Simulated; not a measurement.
A run on Zn₂TeS, ordered on the zincblende lattice (P-4m2) with 4 atoms a cell left the output below. The cell was relaxed beforehand with r2SCAN.

The cell:
```cif
data_structure
_symmetry_space_group_name_H-M 'P 1'
_symmetry_Int_Tables_number 1
_cell_length_a 4.0825
_cell_length_b 4.0825
_cell_length_c 5.7243
_cell_angle_alpha 90.000
_cell_angle_beta 90.000
_cell_angle_gamma 90.000
_cell_volume 95.40
loop_
_atom_site_label
_atom_site_type_symbol
_atom_site_fract_x
_atom_site_fract_y
_atom_site_fract_z
_atom_site_occupancy
S1 S 0.00000 0.00000 0.00000 1
Zn1 Zn 0.00000 0.50000 0.78134 1
Te1 Te 0.50000 0.50000 0.50000 1
Zn2 Zn 0.50000 0.00000 0.21866 1
```

Abridged output:
```
Pseudopotential: S, paw, valence charge 6, recommended cutoff 420 eV (normal)
Pseudopotential: Zn, paw, valence charge 12, recommended cutoff 420 eV (normal)
Pseudopotential: Te, paw, valence charge 16, recommended cutoff 420 eV (normal)
Functional definition: PBE
Crystal: 4 atoms, lattice volume = 95.404 Å³
Basis set: ecut = 420 eV, 1875 PW (Γ)
Bands: 28, of which v1, the nominal top of the filled ones, is band 23 counted from 1 (22 counted from 0)
Symmetry: 8 space group operations
Space group: P-4m2 (ITA 115)
k-points: 18 of 64 (time reversal used)
preconditioner: auto → Resta (q_TF=auto, 2.416 Å⁻¹)  ε∞=5.8  [insulator: Δε(μ)=0.976 eV  ℏωp=22.8 eV]
SCF converged after 8 iterations
Free energy (F): -14522.339159 eV
Fermi energy:    6.822879 eV
--- Per-component energies (eV) ---
  E_band       = -259.606457
  E_kinetic    = 549.890140
  E_local      = -5366.829825
  E_nonlocal   = 946.658929
  E_hartree    = 2543.046075
  E_xc         = -495.564619
  E_vxc        = -295.248326
  E_paw        = -8919.283963
  E_vpaw       = -1180.167818
  E_ewald      = -3780.254985
--- G₀W₀: contour deformation, 7 samples at zero and on the imaginary axis and 1 off it, 64 q-points, 284 empty bands' worth ---
    ik  band        ε_KS         Σx   Σc(E_QP)       V_xc       Z   E_QP_lin       E_QP  E_QP is
     0    22      6.8229   -19.7616     1.8349   -17.2420  0.7578     6.1091     6.1382  root
     0    23      6.8229   -19.7616     1.8349   -17.2420  0.7578     6.1091     6.1382  root
     0    24      7.7842    -9.2487    -3.7554   -13.1961  0.7773     7.9773     7.9762  root
     0    25      9.5452    -8.5426    -3.9189   -12.6680  0.7726     9.7532     9.7518  root
     1    22      6.4758   -18.8599     1.8496   -16.3011  0.7566     5.7329     5.7666  root
     1    23      6.4758   -18.8599     1.8496   -16.3011  0.7566     5.7329     5.7666  root
     1    24      8.8536    -9.2871    -3.7160   -13.1674  0.7694     9.0188     9.0179  root
     1    25      9.8309    -8.4862    -4.0317   -12.7287  0.7701    10.0433    10.0418  root
     3    22      5.6445   -19.5806     2.2181   -16.6628  0.7456     4.9124     4.9447  root
     3    23      6.7066   -19.1575     1.7989   -16.6616  0.7582     5.9783     6.0096  root
     3    24      9.1022    -8.9335    -3.8998   -13.0304  0.7687     9.3005     9.2992  root
     3    25     10.3190    -8.8180    -4.1217   -13.1948  0.7702    10.5765    10.5741  root
     4    22      6.0747   -20.0034     2.1100   -17.2081  0.7493     5.3598     5.3894  root
     4    23      6.5245   -18.5800     1.7919   -16.0764  0.7580     5.7789     5.8129  root
     4    24      9.0168    -8.7031    -4.0078   -12.9572  0.7715     9.2652     9.2631  root
     4    25     10.3044    -8.3649    -4.1084   -12.7061  0.7718    10.5392    10.5373  root
     5    22      5.6125   -18.8541     2.1334   -16.0053  0.7465     4.8617     4.8972  root ?
     5    23      6.3246   -17.8424     1.7706   -15.3427  0.7579     5.5577     5.5956  root ?
     5    24      9.4084    -9.2591    -4.0245   -13.5527  0.7662     9.6801     9.6775  root
     5    25     10.3508    -9.3152    -4.2345   -13.8793  0.7676    10.6847    10.6804  root
     6    22      4.8007   -21.5091     2.9493   -17.8369  0.7306     4.0407     4.0777  root ?
     6    23      6.4915   -17.9516     1.7155   -15.5151  0.7593     5.7345     5.7704  root ?
     6    24      9.8603    -8.5152    -4.3506   -13.1950  0.7605    10.1939    10.1895  root
     6    25     11.1090    -9.1056    -4.4102   -13.8609  0.7626    11.4590    11.4540  root
     7    22      5.0147   -18.5173     2.1350   -15.6522  0.7469     4.2459     4.2846  root ?
     7    23      6.5351   -17.9941     1.7034   -15.5718  0.7598     5.7808     5.8163  root
     7    24      9.1854    -9.0411    -3.9896   -13.2895  0.7675     9.4466     9.4442  root
     7    25     10.3751    -9.4134    -4.2579   -14.0176  0.7676    10.7262    10.7214  root
     8    22      5.7922   -19.2543     1.9942   -16.5558  0.7529     5.0554     5.0879  root
     8    23      6.5806   -18.0438     1.6927   -15.6344  0.7603     5.8289     5.8638  root
     8    24      8.4248    -8.7739    -3.8105   -12.7922  0.7752     8.6340     8.6326  root
     8    25      9.6478    -8.9768    -4.1465   -13.4502  0.7760     9.9786     9.9746  root
     9    22      5.3145   -19.1847     2.3275   -16.1337  0.7427     4.5539     4.5910  root ?
     9    23      5.4697   -18.5259     2.1360   -15.6477  0.7474     4.6862     4.7275  root ?
     9    24     10.0320    -9.7429    -4.1024   -14.1490  0.7611    10.3393    10.3358  root
     9    25     10.1854    -6.6637    -3.9019   -10.6323  0.7782    10.2523    10.2521  root
  […]
```

The points are ik 0 = (0, 0, 0) (Γ), ik 1 = (0, 0, 1/4), ik 3 = (0, 1/4, 0), ik 4 = (0, 1/4, 1/4), ik 5 = (0, 1/4, -1/2), ik 6 = (0, -1/2, 0) (X), ik 7 = (0, -1/2, 1/4), ik 8 = (0, -1/2, -1/2) (R), ik 9 = (1/4, 1/4, 0), ik 13 = (1/4, -1/2, 1/4), ik 15 = (-1/2, -1/2, 0) (M); band 23 is the last filled one.

Question: Which of these blocks stood in the input: relax, gw, phonons, dielectric, magnetization (spin_orbit)?

Answer: gw. The quasiparticle table needs the gw block.

Question: Which k mesh was typed?

Answer: 4×4×4, Γ-centred.

Question: How were the bands filled?

Answer: Fixed occupations.

Command: `dft run input.yaml --threads 2 --pin off --max-ram 2211MiB --backend cpu --events-out ev --progress --plain --runs-dir out`.

Simulation only: spin-unpolarised, and no claim that this is the phase found in nature.

For so narrow a gap this mesh doesn't settle the screening, and the bands and cutoff are finite.

Timing: 4 timed runs behind this (inputs of 4 atoms) needed 4.1 s to 2.4 min of wall time each, on 2 threads (processor not recorded). For example: PBE band structure, 4.1 s; PBE relaxation, 11 s; r2SCAN relaxation, 16 s. This isn't a like-for-like benchmark. The program was a development build.
